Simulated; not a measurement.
An input:

```yaml
crystal:
  lattice:
    - [3.2753416026, 0.0, 0.0]
    - [-1.6376708013, 2.8365290339, 0.0]
    - [0.0, 0.0, 5.1053566628]
  atoms:
    - { symbol: Sc, position: [0.3333333333, 0.6666666667, 0.25] }
    - { symbol: Sc, position: [0.6666666667, 0.3333333333, 0.75] }
hamiltonian:
  xc: pbesol
  pseudopotentials:
    kind: paw_fr
    paw:
      Sc: "pseudopotentials/Sc.paw"
basis:
  ecutwfc: 420
  fft_grid_basis: typed
kpoints:
  mp_grid: { grid: [11, 11, 6], shift: [0, 0, 0] }
magnetization:
  noncollinear: true
  spin_orbit: true
scf:
  occupations: { method: fermi_dirac, width: 0.1 }
```

Terminal output

```
Warning: the record states the generating functional pbe (its physics header spells it `PBE`), which answers neither for hamiltonian.xc's functional nor for the pbesol family's — results may be inconsistent (PPs are generated against a specific XC)
Engine: dft, x86_64-unknown-linux-gnu
Pseudopotentials: kind: paw_fr
Pseudopotential: Sc, paw_fr, valence charge 11, recommended cutoff 420 eV (normal) 
Functional definition: PBEsol
  exchange = pbesol_x
  correlation = pbesol_c
non-collinear run that drives no moment, with spin-orbit: no starting moment large enough to seed its density (crystal.atoms[].spin), no starting occupations that ask for one, no magnetisation constraint and no magnetic field, so the semilocal B_xc is pinned to zero
Crystal: 2 atoms, lattice volume = 47.432 Å³
Basis set: ecut = 420 eV, 953 PW (Γ)
Bands: 30, of which v1, the nominal top of the filled ones, is band 22 counted from 1 (21 counted from 0)
Symmetry: 24 space group operations + 24 with time reversal
Magnetic group: BNS 194.264 (UNI 1494), of the structure as read, at distance tolerance 3.6e-5 Å
k-points: 64 of 726
Projection manifold: j_resolved (fully-relativistic pseudo-atomic orbitals)
Non-local potential: Sc, projectors of the file, l = 0: 3, l = 1: 4, l = 2: 6, l = 3: 2
PAW form: soft (Blöchl's): semilocal exchange-correlation on the pseudo side does not see the compensation charge
PAW frozen core: Sc, regenerated for the run's functional, and the local potential with it (the file was generated under x = pbe(κ = 0.804, μ = 0.2195149727645171), c = pbe(β = 0.06672455060314922))
PAW one-centre angular grid: Sc, 590 points (default); XC on 96 Gauss nodes
Initial density: superposition of atomic densities (chi_scale 0.1, normalization cell)
Initial wavefunctions: pseudopotential atomic-orbital guess
Functional: x = pbesol(κ = 0.804, μ = 0.12345679012345678), c = pbesol(β = 0.046)
SCF iter   1: F=—  HF=-4223.029539 eV  |F-HF|=—  |Δ(HF+E_count)|=         —  Δρ=2.39e-2  dr2=3.65e-1  dr2_m=0.00e0 (ungated)  ethr=3.10e-3  |M|=0.00e0 ∫|m|=0.00e0 μB  |m|>n=0.0e0 m-floor=0.0e0 τ_xc=0.0e0  β_m=0.30  ⟨swp⟩=4.7  Hψ=4835  notcnv=0
SCF iter   2: F=—  HF=-4222.957196 eV  |F-HF|=—  |Δ(HF+E_count)|=   7.23e-2  Δρ=1.63e-2  dr2=1.78e-1  dr2_m=0.00e0 (ungated)  ethr=1.66e-3  |M|=0.00e0 ∫|m|=0.00e0 μB  |m|>n=0.0e0 m-floor=0.0e0 τ_xc=0.0e0  β_m=0.60  ⟨swp⟩=2.0  Hψ=1409  notcnv=0
SCF iter   3: F=—  HF=-4222.899238 eV  |F-HF|=—  |Δ(HF+E_count)|=   5.80e-2  Δρ=2.38e-3  dr2=1.66e-3  dr2_m=0.00e0 (ungated)  ethr=8.08e-4  |M|=0.00e0 ∫|m|=0.00e0 μB  |m|>n=0.0e0 m-floor=0.0e0 τ_xc=0.0e0  β_m=0.73  ⟨swp⟩=3.1  Hψ=1880  notcnv=0
SCF iter   4: F=—  HF=-4222.899832 eV  |F-HF|=—  |Δ(HF+E_count)|=   5.94e-4  Δρ=2.46e-4  dr2=3.05e-5  dr2_m=0.00e0 (ungated)  ethr=7.55e-6  |M|=0.00e0 ∫|m|=0.00e0 μB  |m|>n=0.0e0 m-floor=0.0e0 τ_xc=0.0e0  β_m=0.75  ⟨swp⟩=2.8  Hψ=1948  notcnv=0
SCF iter   5: F=—  HF=-4222.899843 eV  |F-HF|=—  |Δ(HF+E_count)|=   1.15e-5  Δρ=4.80e-5  dr2=8.87e-7  dr2_m=0.00e0 (ungated)  ethr=1.38e-7  |M|=0.00e0 ∫|m|=0.00e0 μB  |m|>n=0.0e0 m-floor=0.0e0 τ_xc=0.0e0  β_m=0.78  ⟨swp⟩=2.6  Hψ=1500  notcnv=0
SCF iter   6: F=-4222.899843 eV  HF=-4222.899843 eV  |F-HF|=7.93e-9  |Δ(HF+E_count)|=   2.29e-7  Δρ=6.88e-6  dr2=1.96e-8  dr2_m=0.00e0 (ungated)  ethr=4.55e-10  |M|=0.00e0 ∫|m|=0.00e0 μB  |m|>n=0.0e0 m-floor=0.0e0 τ_xc=0.0e0  ⟨swp⟩=2.0  Hψ=1948  notcnv=0
SCF 1 converged in 6 iterations: F = -4222.899843 eV  dr2 = 1.96e-8
SCF converged after 6 iterations
Magnetization: |M| = 0.0000 μB,  M = (+0.0000, +0.0000, +0.0000) μB
Absolute magnetization: 0.0000 μB (∫|m|)
  site 0: m = (+0.0000, +0.0000, +0.0000) μB, |m| = 0.0000 μB  (R = 1.31 Å)
  site 1: m = (+0.0000, +0.0000, +0.0000) μB, |m| = 0.0000 μB  (R = 1.31 Å)
Free energy (F): -4222.899843 eV
Harris-Foulkes:  -4222.899843 eV  (|F-HF|=7.93e-9)
Internal energy: -4222.779100 eV  (E = F + TS)
E sigma→0 (E₀):  -4222.839472 eV
Entropy (-TS):   -0.120743 eV (-60.371 meV/atom)
Fermi energy:    9.593207 eV
--- Per-component energies (eV) ---
  E_band       = -326.160368
  E_kinetic    = 521.227795
  E_local      = -1655.776045  (includes V_loc(G=0)·N_el)
  E_nonlocal   = 169.091200
  E_hartree    = 563.968259
  E_xc         = -206.232871
  E_vxc        = -256.503875  (∫ρ·V_xc dr)
  E_paw        = -1864.345395  (= ΣΔE_a)
  E_vpaw       = -232.129989  (= ΣTr[D̂ρ^β])
  E_aug_tail   = 0.000020  (compensation charges beyond the density's cutoff)
  E_ewald      = -1750.970972
  E_core_change = 0.258909  (= ΣΔE_core)
  E_smearing   = -0.120743  (= −TS)
  E_closure    = -0.000000  (closes the sum)
  Σ components = -4222.899843   (vs F -4222.899843, Δ=0.00e0)
```

The run behind this (2 atoms in its input) needed 13 s (wall time) on one thread (processor not recorded). The program was a development build.
